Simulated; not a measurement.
Method: DFT PBE, scalar-relativistic, plane waves, PAW. Settings: cutoff 420 eV, Γ-centred meshes spaced at most about 0.3 Å⁻¹, and about 0.25 Å⁻¹ or finer for metals (2π included), Gaussian smearing. Spin is collinear in cells that carry moments; the others ran without spin or lost their moments.

Each guess is relaxed in cell and atoms at zero pressure, on a coarse mesh first where it starts far from rest and then on a converged one. The steps can't lower the symmetry of the start, but it can rise. Energies are static (0 K, no zero-point motion).

Two unrelaxed guesses for CoSiGe₃:

A. (collinear spin from parallel moments)

```yaml
crystal:
  lattice:
    - [3.58138, 0.00000, 0.00000]
    - [0.00000, 3.58138, 0.00000]
    - [0.00000, 0.00000, 6.20893]
  atoms:
    - { symbol: Co, position: [0.00000, 0.00000, 0.50000] }
    - { symbol: Si, position: [0.50000, 0.50000, 0.00000] }
    - { symbol: Ge, position: [0.50000, 0.50000, 0.29953] }
    - { symbol: Ge, position: [0.50000, 0.50000, 0.70047] }
    - { symbol: Ge, position: [0.00000, 0.00000, 0.00000] }
```

B. (collinear spin from parallel moments)

```yaml
crystal:
  lattice:
    - [3.85619, 0.00000, 0.00000]
    - [-1.92809, 3.33956, 0.00000]
    - [0.00000, 0.00000, 7.88550]
  atoms:
    - { symbol: Co, position: [0.00000, 0.00000, 0.00000] }
    - { symbol: Si, position: [0.00000, 0.00000, 0.50000] }
    - { symbol: Ge, position: [0.50000, 0.00000, 0.00000] }
    - { symbol: Ge, position: [0.00000, 0.50000, 0.00000] }
    - { symbol: Ge, position: [0.50000, 0.50000, 0.00000] }
```

Problem. Where do they end, and which end is lower?

Solution. A ends lower, by 105 meV/atom. A: P4/mmm at 15.9 Å³/atom → P4/mmm at 17.4 Å³/atom; B: P6/mmm at 20.3 Å³/atom → P6/mmm at 21.1 Å³/atom. Counting Ge or Si atoms around Co (for each partner element, those within 1.25 times its shortest distance or 1.15 times the sum of covalent radii, where it is the nearest in units of that sum or under 1.3; a plus sign parts groups by distance over the sum of covalent radii), the end of A has Co 8 and the end of B has Co 2+6. The end of A holds Ge–Ge pairs (shortest 2.59 Å); in the end of B the shortest Ge–Ge distance is 2.67 Å, near bonding range too. End of A. Conventional cell: a = 3.369 Å, c = 7.682 Å. Around Si lie 4 Ge at 2.38 Å and 2 Ge at 2.55 Å; Ge on a site of symmetry 4mm has 1 Si at 2.55 Å, 1 Ge at 2.59 Å and 4 Co at 2.71 Å; Co is surrounded by 8 Ge at 2.71 Å; 1 more site not described. End of B. Conventional cell: a = 5.332 Å, c = 4.279 Å. Around Co lie 2 Si at 2.14 Å and 6 Ge at 2.67 Å; Si is surrounded by 2 Co at 2.14 Å; around Ge lie 4 Ge at 2.67 Å and 2 Co at 2.67 Å.

Ends held by symmetry can be saddle points. Neither end is the lowest form computed: that has the cubic perovskite type, space group Pm-3m (No. 221) and lies 18 meV/atom below the better end. Even the lowest of the cells shown lies +0.44 eV/atom against the elements. Another magnetic order may lie lower. Some structure types and database cells were kept out of the candidates from the start, so a known form may be missing.
